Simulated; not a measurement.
All cells below were computed with r2SCAN (plane-wave PAW, no spin polarisation, atoms fixed as given).

**Question.** Which of them gave these results: gap on the mesh 1.54 eV, pressure -0.3 GPa, largest force 1.34 eV/Å, largest positive Bader charge +1.04 e?
A.
TlInSe2 (500 eV, 5×5×5 mesh on the cell that ran, as a rule the primitive one, fermi-dirac 0.1 eV)
Space group I4/mcm (No. 140). a = 8.090 Å, b = 8.090 Å, c = 6.857 Å, α = 90.00°, β = 90.00°, γ = 90.00°
```tsv
atom	site	symmetry	x	y	z
Tl	4a	422	0.0000	0.0000	0.2500
Se	8h	m.2m	0.1800	0.6800	0.0000
In	4b	-42m	0.0000	0.5000	0.2500
```
B.
CaHg3 (500 eV, 7×7×7 mesh on the cell that ran, as a rule the primitive one, fermi-dirac 0.1 eV)
Space group Pm-3m (No. 221). a = 4.628 Å, b = 4.628 Å, c = 4.628 Å, α = 90.00°, β = 90.00°, γ = 90.00°
```
atom  site  symmetry       x       y       z
  Hg    3c    4/mm.m  0.0000  0.5000  0.5000
  Ca    1a      m-3m  0.0000  0.0000  0.0000
```
C.
Rb2PtCl6 (500 eV, 3×3×3 mesh on the cell that ran, as a rule the primitive one, fermi-dirac 0.1 eV)
```
Rb Pt Cl
1.0
     0.00947    4.90760    4.89925
     4.88925   -0.00582    4.91455
     4.87749    4.91113    0.00594
Rb Pt Cl
2 1 6
Cartesian
  2.3597 2.4104 2.4067
  7.2915 7.3400 7.2906
  4.8816 4.8826 9.7756
  2.3856 4.9156 4.8095
  4.9317 2.3998 5.0017
  7.2815 4.9557 4.8385
  4.8162 7.4452 4.9184
  4.9092 4.9070 2.3031
  4.7913 4.8502 7.5080
```

**Answer.** C. The others gave TlInSe2: gap 1.20 eV, -0.9 GPa; CaHg3: no gap, 0.5 GPa.

Origins: Rb2PtCl6, a known structure type with other elements, at an estimated volume; TlInSe2, a known structure type with other elements, at an estimated volume; CaHg3, a known structure type with other elements, at an estimated volume. Caveats for one or more cells: an odd or shifted mesh can miss the band edges, so this level's true gap may be smaller; no spin-orbit coupling, which can shift this gap by tenths of an eV; the mesh misses a band edge that the path finds.

Timing: 3 timed runs behind this (inputs of 4 to 9 atoms) took 28 s to 2.2 min of wall time each, on one thread (processor not recorded). The program was a development build.
